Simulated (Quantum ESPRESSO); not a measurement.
# FeS2 (Marcasite): parallel and opposed starts

A self-consistent run ends on one state, which hangs on the start. Several orders of FeS2 (Marcasite) are started in Quantum ESPRESSO and their energies compared.

Main program and level: Quantum ESPRESSO 7.5; PBEsol; plane waves with GBRV 1.5 PBEsol potentials, no spin-orbit coupling.

The database entry behind the starting cell differs from later determinations by our own check (an axis about 0.6 % short against later determinations), so it need not match the best structure at ambient conditions.

### Step 1. Set-up

Symmetry: Pnnm, No. 58, orthorhombic system. Conventional cell: a = 4.440 Å, b = 5.390 Å, c = 3.370 Å, α = 90.00°, β = 90.00°, γ = 90.00°. Nearest to Fe lie 6 S at 2.21 to 2.24 Å. Nearest to S lie 3 Fe at 2.21 to 2.24 Å and 1 S at 2.25 Å. Farther neighbours and most contacts between anions are not listed.

The cell comes from the Crystallography Open Database.

### Step 2. Start 1: ferro ++

The signs are those of the starting moments on the seeded atoms, the atoms that are given a moment.

Contents of pw.in:

```
&CONTROL
  calculation = 'scf'
  prefix = 'pwscf'
  outdir = './tmp'
  pseudo_dir = './pseudo'
  disk_io = 'nowf'
/
&SYSTEM
  ibrav = 0
  nat = 6
  ntyp = 2
  ecutwfc = 40
  ecutrho = 280
  nbnd = 42
  occupations = 'smearing'
  smearing = 'fd'
  degauss = 0.00367493
  nspin = 2
  starting_magnetization(1) = 0.25
  starting_magnetization(2) = 0
/
&ELECTRONS
  conv_thr = 1.2d-08
  electron_maxstep = 150
  mixing_beta = 0.3
/
ATOMIC_SPECIES
Fe     55.8450 fe_pbesol_v1.5.uspp.F.UPF
S      32.0600 s_pbesol_v1.4.uspp.F.UPF
CELL_PARAMETERS angstrom
   4.4400000000    0.0000000000    0.0000000000
   0.0000000000    5.3900000000    0.0000000000
   0.0000000000    0.0000000000    3.3700000000
ATOMIC_POSITIONS crystal
Fe      0.0000000000    0.0000000000    0.0000000000
Fe      0.5000000000    0.5000000000    0.5000000000
S       0.2030000000    0.3750000000    0.0000000000
S       0.2970000000    0.8750000000    0.5000000000
S       0.7970000000    0.6250000000    0.0000000000
S       0.7030000000    0.1250000000    0.5000000000
K_POINTS automatic
6 6 6 0 0 0
```

The run is started by

```bash
$ OMP_NUM_THREADS=1 mpirun -n 4 pw.x -nk 4 -in pw.in > pw.out
```

Log:

```text
Program PWSCF v.7.5 starts

     Message from routine setup:
     using ibrav=0 with symmetry is DISCOURAGED, use correct ibrav instead

     K-points division:     npool     =       4
     Subspace diagonalization in iterative solution of the eigenvalue problem:

     G-vector sticks info
     --------------------
     sticks:   dense  smooth     PW     G-vecs:    dense   smooth      PW
     Sum        1915    1089    337                42943    18597    3167

     Using Slab Decomposition

     bravais-lattice index     =            0
     lattice parameter (alat)  =       8.3904  a.u.
     unit-cell volume          =     544.2497 (a.u.)^3
     number of atoms/cell      =            6
     number of atomic types    =            2
     number of electrons       =        56.00
     number of Kohn-Sham states=           42
     kinetic-energy cutoff     =      40.0000  Ry
     charge density cutoff     =     280.0000  Ry
     scf convergence threshold =      1.2E-08
     mixing beta               =       0.3000
     number of iterations used =            8  plain     mixing
     Exchange-correlation= SLA  PW   PSX  PSC
                           (   1   4  10   8   0   0   0)

     celldm(1)=   8.390384  celldm(2)=   0.000000  celldm(3)=   0.000000
     celldm(4)=   0.000000  celldm(5)=   0.000000  celldm(6)=   0.000000

     crystal axes: (cart. coord. in units of alat)
               a(1) = (   1.000000   0.000000   0.000000 )
               a(2) = (   0.000000   1.213964   0.000000 )
               a(3) = (   0.000000   0.000000   0.759009 )

     reciprocal axes: (cart. coord. in units 2 pi/alat)
               b(1) = (  1.000000  0.000000  0.000000 )
               b(2) = (  0.000000  0.823748  0.000000 )
               b(3) = (  0.000000  0.000000  1.317507 )

     PseudoPot. # 1 for Fe read from file:
     fe_pbesol_v1.5.uspp.F.UPF
     Pseudo is Ultrasoft + core correction, Zval = 16.0
     Generated by new atomic code, or converted to UPF format
     Using radial grid of  861 points,  6 beta functions with:
                l(1) =   0
                l(2) =   0
                l(3) =   1
                l(4) =   1
                l(5) =   2
                l(6) =   2
     Q(r) pseudized with  8 coefficients,  rinner =    1.000   1.000   1.000
                                                       1.000   1.000

     PseudoPot. # 2 for S  read from file:
     s_pbesol_v1.4.uspp.F.UPF
     Pseudo is Ultrasoft + core correction, Zval =  6.0
     Generated by new atomic code, or converted to UPF format
     Using radial grid of  907 points,  6 beta functions with:
                l(1) =   0
                l(2) =   0
                l(3) =   1
                l(4) =   1
                l(5) =   2
                l(6) =   2
     Q(r) pseudized with  8 coefficients,  rinner =    1.300   1.300   1.300
                                                       1.300   1.300

     atomic species   valence    mass     pseudopotential
     Fe               16.00    55.84500     Fe( 1.00)
     S                 6.00    32.06000     S ( 1.00)

     Starting magnetic structure
     atomic species   magnetization
     Fe              0.250
     S               0.000

      8 Sym. Ops., with inversion, found ( 4 have fractional translation)

   Cartesian axes

     site n.     atom                  positions (alat units)
         1        Fe     tau(   1) = (   0.0000000   0.0000000   0.0000000  )
         2        Fe     tau(   2) = (   0.5000000   0.6069820   0.3795045  )
         3        S      tau(   3) = (   0.2030000   0.4552365   0.0000000  )
         4        S      tau(   4) = (   0.2970000   1.0622185   0.3795045  )
         5        S      tau(   5) = (   0.7970000   0.7587275   0.0000000  )
         6        S      tau(   6) = (   0.7030000   0.1517455   0.3795045  )

     number of k points=    64  Fermi-Dirac smearing, width (Ry)=  0.0037
                       cart. coord. in units 2pi/alat
        k(    1) = (   0.0000000   0.0000000   0.0000000), wk =   0.0046296
        k(    2) = (   0.0000000   0.0000000   0.2195846), wk =   0.0092593
        k(    3) = (   0.0000000   0.0000000   0.4391691), wk =   0.0092593
        k(    4) = (   0.0000000   0.0000000  -0.6587537), wk =   0.0046296
        k(    5) = (   0.0000000   0.1372913   0.0000000), wk =   0.0092593
        [... 59 further k-points ...]

     Dense  grid:    42943 G-vectors     FFT dimensions: (  48,  60,  36)

     Smooth grid:    18597 G-vectors     FFT dimensions: (  36,  48,  30)

     Check: negative core charge=   -0.000025
     Generating pointlists ...
     new r_m :   0.2056 (alat units)  1.7251 (a.u.) for type    1
     new r_m :   0.2056 (alat units)  1.7251 (a.u.) for type    2

     Initial potential from superposition of free atoms

     starting charge      53.9998, renormalised to      56.0000
     Starting wfcs are   42 randomized atomic wfcs

     Self-consistent Calculation

     iteration #  1     ecut=    40.00 Ry     beta= 0.30
     Davidson diagonalization with overlap
     ethr =  1.00E-02,  avg # of iterations =  6.3

     total energy              =    -596.49882858 Ry
     estimated scf accuracy    <       0.63768231 Ry

     total magnetization       =     3.34 Bohr mag/cell
     absolute magnetization    =     4.89 Bohr mag/cell

     iteration #  2     ecut=    40.00 Ry     beta= 0.30
     Davidson diagonalization with overlap
     ethr =  1.14E-03,  avg # of iterations =  2.0

     total energy              =    -596.53250811 Ry
     estimated scf accuracy    <       0.67257429 Ry

     total magnetization       =     2.34 Bohr mag/cell
     absolute magnetization    =     3.87 Bohr mag/cell

     iteration #  3     ecut=    40.00 Ry     beta= 0.30
     Davidson diagonalization with overlap
     ethr =  1.14E-03,  avg # of iterations =  1.2

     total energy              =    -596.60824008 Ry
     estimated scf accuracy    <       0.19831654 Ry

     total magnetization       =     2.73 Bohr mag/cell
     absolute magnetization    =     4.24 Bohr mag/cell

     [... further iterations left out ...]

     iteration # 12     ecut=    40.00 Ry     beta= 0.30
     Davidson diagonalization with overlap
     ethr =  2.62E-07,  avg # of iterations =  2.2

     total energy              =    -596.74456769 Ry
     estimated scf accuracy    <       0.00005691 Ry

     total magnetization       =    -0.00 Bohr mag/cell
     absolute magnetization    =     0.02 Bohr mag/cell

     iteration # 13     ecut=    40.00 Ry     beta= 0.30
     Davidson diagonalization with overlap
     ethr =  1.02E-07,  avg # of iterations =  1.5

     total energy              =    -596.74457911 Ry
     estimated scf accuracy    <       0.00000326 Ry

     total magnetization       =     0.00 Bohr mag/cell
     absolute magnetization    =     0.01 Bohr mag/cell

     iteration # 14     ecut=    40.00 Ry     beta= 0.30
     Davidson diagonalization with overlap
     ethr =  5.82E-09,  avg # of iterations =  3.1

     total energy              =    -596.74458082 Ry
     estimated scf accuracy    <       0.00000026 Ry

     total magnetization       =    -0.00 Bohr mag/cell
     absolute magnetization    =     0.00 Bohr mag/cell

     iteration # 15     ecut=    40.00 Ry     beta= 0.30
     Davidson diagonalization with overlap
     ethr =  4.68E-10,  avg # of iterations =  4.3

     Magnetic moment per site  (integrated on atomic sphere of radius R)
     atom   1 (R=0.206)  charge= 13.9420  magn=  0.0000
     atom   2 (R=0.206)  charge= 13.9420  magn=  0.0000
     atom   3 (R=0.206)  charge=  3.5464  magn= -0.0000
     atom   4 (R=0.206)  charge=  3.5464  magn= -0.0000
     atom   5 (R=0.206)  charge=  3.5464  magn= -0.0000
     atom   6 (R=0.206)  charge=  3.5464  magn= -0.0000

     End of self-consistent calculation

     Number of k-points >= 100: set verbosity='high' to print the bands.

     the Fermi energy is    12.9685 ev

!    total energy              =    -596.74458105 Ry
     estimated scf accuracy    <       0.00000001 Ry
     smearing contrib. (-TS)   =      -0.00000168 Ry
     internal energy E=F+TS    =    -596.74457937 Ry

     The total energy is F=E-TS. E is the sum of the following terms:
     one-electron contribution =    -337.37133167 Ry
     hartree contribution      =     198.17713493 Ry
     xc contribution           =     -91.59012863 Ry
     ewald contribution        =    -365.96025400 Ry

     total magnetization       =    -0.00 Bohr mag/cell
     absolute magnetization    =     0.00 Bohr mag/cell

     convergence has been achieved in  15 iterations

=------------------------------------------------------------------------------=
   JOB DONE.
=------------------------------------------------------------------------------=
```

Elapsed: 32 s, on 4 MPI ranks of AMD EPYC 9R45 (Zen 5), shared host; peak memory 0.65 GiB.

The spin moment in the atom's sphere vanishes on all atoms.

Numbers from this step:

```yaml
smearing_term_ts: 2.28e-5 eV
magnetization: 0 μB
absolute_magnetization: 0 μB
final_state: non-magnetic
```

Valence density in the ab plane at fractional z = 0.000, with atoms of Fe and S within 0.2 Å of it. It is the smooth field of the valence electrons, not physical close to the nuclei.

Ten steps, logarithmic in the rise over the least value, from '0' (0 e/Å³) to '9' (21 e/Å³), each cell a mean:
```
98410000001269
65210000001235
22100000012222
21000000123333
21000000233333
21000001233333
22111111233333
33332211233333
33333321112222
33333321001112
33333310000001
23333210000001
23332100000011
43221000000124
87310000001258
99520000001379
```
Columns run along a (4.4 Å), rows up along b (5.4 Å). Atoms in or near the plane, at fractional coordinates: Fe at (0.00, 0.00), S at (0.20, 0.38), S at (0.80, 0.62).

(Continued in part 2 of 2.)

[Logs and program files are shortened in this print: banners, set-up blocks, solver, clock and traceback lines can be left out without a mark of their own.]

[Logs are printed without paths, hosts, clocks, repeated set-up lines and the standing remarks that a program may print on its own settings, such as how far it seeks lower states.]

[Hosts, paths, dates, database ids (printed as entryN), source tags and the programs' standing remarks are cut or masked in the printed files.]

[Where a cell is said to come from a database of computed structures, the database is the Materials Project.]
